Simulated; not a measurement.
A generator proposed this cell of LiGe.

```
CELL_PARAMETERS angstrom
0.00000 2.99930 2.99930
2.99930 0.00000 2.99930
2.99930 2.99930 0.00000
ATOMIC_POSITIONS crystal
Li 0.00000 0.00000 0.00000
Ge 0.75000 0.75000 0.75000
```

Level of theory: DFT PBE, scalar-relativistic, plane waves, PAW. Plane waves to 420 eV, a k mesh through Γ of 6×6×6 on the computed 2-atom cell and Gaussian smearing (0.10 eV); no spin polarisation.

Formation energies are uncorrected and refer to the elements' standard structures at the same level.

**Question.** What does a single point on this coarse mesh give?

**Answer.** The pressure is -1.9 GPa (it wants to contract), the largest force is 0.00 eV/Å (symmetry fixes the atoms), and the energy is +0.72 eV/atom against the elements. The shortest distance is 2.60 Å.

**Question.** Is it a good guess?

**Answer.** A fair one: relaxing gains under 0.1 eV/atom (the start's value is from the coarse mesh, so the gain is rough) in 7 ionic steps and ends at +0.71 eV/atom on the finer mesh. The symmetry stays F-43m (No. 216). The end has the zinc blende type. The volume per atom shrinks by 10.0 %, from 27.0 to 24.3 Å³. The shortest distance goes from 2.60 Å (Li–Ge) to 2.51 Å (Li–Ge). Conventional cell: a = 5.792 Å. Li has 4 Ge at 2.51 Å; around Ge lie 4 Li at 2.51 Å.

The last run used a 16×16×16 mesh for its 2-atom cell and Gaussian smearing of 0.10 eV. The relaxation can't lower the symmetry of the start, and the grade says only how near the guess is to its own end. A structure relaxed within its symmetry needn't be a true minimum.

Wall times with 2 atoms in the input, where recorded: PBE single point, 1.1 s; PBE cell relaxation (2 runs), 10 to 35 s each. They ran on one thread of Intel Xeon 6975P-C (Granite Rapids). Launch command: `dft run input.yaml --threads 1 --pin off --max-ram 2048MiB --backend cpu --events-out ev --progress --plain --runs-dir out`. The times give a sense of scale, and aren't a controlled comparison. The hosts were shared, so the times are rough. The program was a development build.
